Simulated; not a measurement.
Computed with DFT PBE, scalar-relativistic, plane waves, PAW. All cells share a 420 eV cutoff and Γ-centred k meshes spaced at most about 0.3 Å⁻¹ (about 0.25 or finer for metals, 2π included). No spin polarisation.

Each guess is relaxed in cell and atoms at zero pressure, on a coarse mesh first where it starts far from rest and then on a converged one. The steps can't lower the symmetry of the start, but it can rise. Energies are static (0 K, no zero-point motion).

Two unrelaxed guesses for Cs₃SiPt:

A.

```cif
data_structure
_symmetry_space_group_name_H-M 'P4mm'
_symmetry_Int_Tables_number 99
_cell_length_a 5.2093
_cell_length_b 5.2093
_cell_length_c 6.5916
_cell_angle_alpha 90.000
_cell_angle_beta 90.000
_cell_angle_gamma 90.000
_cell_volume 178.87
loop_
_atom_site_label
_atom_site_type_symbol
_atom_site_symmetry_multiplicity
_atom_site_Wyckoff_symbol
_atom_site_fract_x
_atom_site_fract_y
_atom_site_fract_z
_atom_site_occupancy
Cs1 Cs 1 b 0.50000 0.50000 0.10590 1
Cs2 Cs 2 c 0.00000 0.50000 0.50000 1
Si1 Si 1 b 0.50000 0.50000 0.66200 1
Pt1 Pt 1 a 0.00000 0.00000 0.00000 1
```

B.

```cif
data_structure
_symmetry_space_group_name_H-M 'Pm-3m'
_symmetry_Int_Tables_number 221
_cell_length_a 5.3400
_cell_length_b 5.3400
_cell_length_c 5.3400
_cell_angle_alpha 90.000
_cell_angle_beta 90.000
_cell_angle_gamma 90.000
_cell_volume 152.27
loop_
_atom_site_label
_atom_site_type_symbol
_atom_site_symmetry_multiplicity
_atom_site_Wyckoff_symbol
_atom_site_fract_x
_atom_site_fract_y
_atom_site_fract_z
_atom_site_occupancy
Cs1 Cs 3 c 0.00000 0.50000 0.50000 1
Si1 Si 1 a 0.00000 0.00000 0.00000 1
Pt1 Pt 1 b 0.50000 0.50000 0.50000 1
```

Question: Which guess leads to the lower structure, and by how much?

Answer: B ends lower, by 86 meV/atom. A: P4mm at 35.8 Å³/atom → P4mm at 62.3 Å³/atom; B: Pm-3m at 30.5 Å³/atom → Pm-3m (antiperovskite type) at 54.4 Å³/atom. Counting Cs or Pt atoms around Si (for each partner element, those within 1.25 times its shortest distance or 1.15 times the sum of covalent radii, where it is the nearest in units of that sum or under 1.3; a plus sign parts groups by distance over the sum of covalent radii; the shortest distance is added where it exceeds 1.18 times the sum of covalent radii), the end of A has Si 4+2 and the end of B has Si 12 from 4.6 Å. End of A. Conventional cell: a = 6.444 Å, c = 7.502 Å. Cs on a site of symmetry 4mm is surrounded by 2 Si at 3.74–3.76 Å and 4 Cs at 4.50 Å; Si has 4 Cs at 3.28 Å and 2 Cs at 3.74–3.76 Å; Pt has 4 Cs at 3.57 Å; 1 more site not described. End of B. Conventional cell: a = 6.479 Å. Around Cs lie 2 Pt at 3.24 Å, 4 Si at 4.58 Å and 8 Cs at 4.58 Å; Si is surrounded by 12 Cs at 4.58 Å; Pt has 6 Cs at 3.24 Å.

Ends held by symmetry can be saddle points. Neither end is the lowest form computed: that has space group P6/mmm (No. 191) and lies 0.57 eV/atom below the better end. Even the lowest of the cells shown lies +0.59 eV/atom against the elements. Spin–orbit coupling, which can matter for Pt, is left out. Some types were kept out of the candidates beforehand, so the set may lack a known form.
